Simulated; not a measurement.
Crystals in the rock-salt structure, computed with PBE (plane-wave DFT, scalar-relativistic, harmonic phonons, no LO–TO term at Γ; fixed occupations; no spin; PAW, where unfrozen means all-electron datasets; each on its own modest k mesh, which can be coarse for ε∞).

```csv
crystal,cell,k mesh,potentials,phonons by,Å³/atom,top Γ mode (cm⁻¹),"lowest mode at X = [0.5, 0, 0.5] (cm⁻¹)","top mode at X = [0.5, 0, 0.5] (cm⁻¹)",mean ε∞,mean Born charge of the element in brackets (e)
LiH [Li],relaxed,6×6×6,unfrozen PAW,linear response,8.05,?,?,?,?,?
NaH [Na],typed,6×6×6,unfrozen PAW,linear response,14.08,495,137,840,3.11,0.97
KH [K],typed,6×6×6,unfrozen PAW,linear response,23.15,433,87,640,2.72,0.99
KBr [K],relaxed,6×6×6,unfrozen PAW,linear response,37.68,100,42,111,2.50,1.14
SrO [Sr],relaxed,6×6×6,unfrozen PAW,linear response,17.53,190,122,305,3.78,2.44
AgCl [Ag],relaxed,6×6×6,unfrozen PAW,linear response,22.10,92,34,166,4.94,1.46
BaO [Ba],relaxed,6×6×6,unfrozen PAW,linear response,21.65,?,?,?,?,?
BaS [Ba],relaxed,6×6×6,unfrozen PAW,linear response,33.21,135,64,169,4.73,2.60
```

Question: Estimate the entries marked ?.

Answer: LiH: top Γ mode (cm⁻¹) 580, lowest mode at X = [0.5, 0, 0.5] (cm⁻¹) 313, top mode at X = [0.5, 0, 0.5] (cm⁻¹) 1032, mean ε∞ 4.23, mean Born charge of the element in brackets (e) 1.02. BaO: top Γ mode (cm⁻¹) 71, lowest mode at X = [0.5, 0, 0.5] (cm⁻¹) 80, top mode at X = [0.5, 0, 0.5] (cm⁻¹) 187, mean ε∞ 4.17, mean Born charge of the element in brackets (e) 2.73.
